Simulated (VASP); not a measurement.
Set up this calculation in VASP 6.6.1, as the native input.

| Quantity | Value |
| --- | --- |
| Task | single point |
| Functional | PBEsol |
| Potentials or basis | VASP PAW PBE potentials, release 64 (Pd, Te) |
| Cutoff | 520 eV |
| k mesh | 5 × 5 × 5 |
| Occupations | gaussian, width 0.05 eV |
| Spin | collinear spin, ferromagnetic start |
| Starting moments | [0.5, 0.0] μB |
| Hubbard terms | Pd d U = 5 eV |
| Further INCAR settings | ALGO = Normal; EDIFF = 1e-06 |

The structure of TePd lies in POSCAR:

```
TePd
1.0
    4.0347723400      0.0000000000      0.0000000000
   -2.0173861700      3.4942153400      0.0000000000
    0.0000000000      0.0000000000      3.9377379000
Pd Te
1 1
Direct
    0.0000000000      0.0000000000      0.0000000000
    0.6666666667      0.3333333333      0.5000000000
```

Measurements of this composition are mostly on another form, of space group No. 194.

One way to write it, as run:

INCAR

```
SYSTEM = TePd
  ALGO = Normal
  EDIFF = 1E-6
  ENCUT = 520
  GGA = PS
  ISIF = 2
  ISMEAR = 0
  ISPIN = 2
  LASPH = .True.
  LCHARG = .False.
  LDAU = .True.
  LDAUJ = 0 0
  LDAUL = 2 -1
  LDAUPRINT = 1
  LDAUTYPE = 2
  LDAUU = 5 0
  LMAXMIX = 4
  LORBIT = 11
  LREAL = .False.
  LWAVE = .False.
  MAGMOM = 0.5 0
  NELM = 100
  PREC = Accurate
  SIGMA = 0.05
```

KPOINTS

```
k-points
0
Gamma
  5 5 5
  0 0 0
```

Potentials or basis: VASP PAW PBE potentials, release 64 (Pd, Te).

Command:

```bash
$ cat potpaw_PBE.64/Pd/POTCAR potpaw_PBE.64/Te/POTCAR > POTCAR
$ mpirun -np 1 vasp_std > vasp.out
```

It gave:

```json
{
 "Pressure": "-15.2 GPa",
 "Band gap on the k mesh": "none (metal or under the smearing width)",
 "Net moment": "0.00 μB per cell",
 "Valence electrons inside the program's atomic spheres": "Pd 9.54; Te 3.15"
}
```

Caveat: the PAW data sets were made with another functional, which shifts forces and pressure a little; the U is typed as a test and isn't derived for this compound.

It took 21 s on 1 thread of Intel(R) Xeon(R) Platinum 8488C (Sapphire Rapids) (shared host), peak memory 0.19 GiB.
